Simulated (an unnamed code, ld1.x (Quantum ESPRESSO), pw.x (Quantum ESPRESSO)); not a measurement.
## Equation-of-state test of one RRKJ potential (Cr (Z = 24))

ld1.x (Quantum ESPRESSO) 7.5 input, shortened:

```
&input
   title='Cr', zed=24., rel=1, dft='PBE', iswitch=3,
   config='[Ar] 3d5 4s0 4p0'
 /
 &inputp
   pseudotype=2, tm=.false., rho0=0.02, lloc=0,
   nlcc=.false.
 /
3
4P  2  1   0.00   0.00  3.55  3.55  0.0
3D  3  2   5.00   0.00  1.45  1.45  0.0
4S  1  0   0.00   0.00  1.80  1.80  0.0
 &test
   configts(1)='3d5 4s0 4p0'
 /
```

Crystal test: bcc Cr in pw.x 7.5, no spin, 16³ k-points, Fermi–Dirac smearing 0.01 Ry, cutoffs 135/540 Ry. The reference is all-electron LAPW (unnamed code) with the same functional, mesh and smearing; V0 and B0 come from Birch–Murnaghan fits to the pressures at five volumes. Errors are pseudo minus all-electron; Δ is the rms difference of the E(V) curves that follow from these fits, minima aligned, over ±6 % about the mean V0. Mesh and smearing are coarse, so the numbers serve the comparison and aren't converged zero-temperature values; the lattice is a test structure that the element need not adopt. Spin polarisation and strong correlation are left out, which matters for this element.

```csv
V (Å³/atom),P all-electron (GPa),P pseudo (GPa)
10.998,14.15,-0.06
11.288,6.38,-6.49
11.577,-0.44,-12.02
11.866,-6.41,-16.76
12.156,-11.64,-20.81
```

All-electron: a0 = 2.849 Å (V0 = 11.56 Å³/atom), B0 = 256.7 GPa.

Pseudopotential: mean pressure error (GPa): -11.64. The pressure does not cross zero within the volumes sampled, so no fit is given. The largest radius (3.55 bohr) exceeds half the bond length (2.33 bohr), so the spheres overlap, which is one possible source of error among others. This is a poor potential for the solid. Atomic configuration tests: 1 of 7 tests not solved or not reliable.

Task: At the middle volume, how do free energy and pressure move when the wave cutoff is lowered (ecutrho kept at four times it)?

Result:

| cutoff (Ry) | shift of F (meV/atom) | shift of P (GPa) |
| --- | --- | --- |
| 61 | +1586.9 | -139.46 |
| 81 | +31.9 | -4.41 |
| 108 | +7.0 | -0.61 |

The run at the middle volume (145 k-points, 16 iterations) took about 30 s on one core of a shared host (Intel(R) Xeon(R) 6975P-C, 192 threads, 756 GiB, load 41).
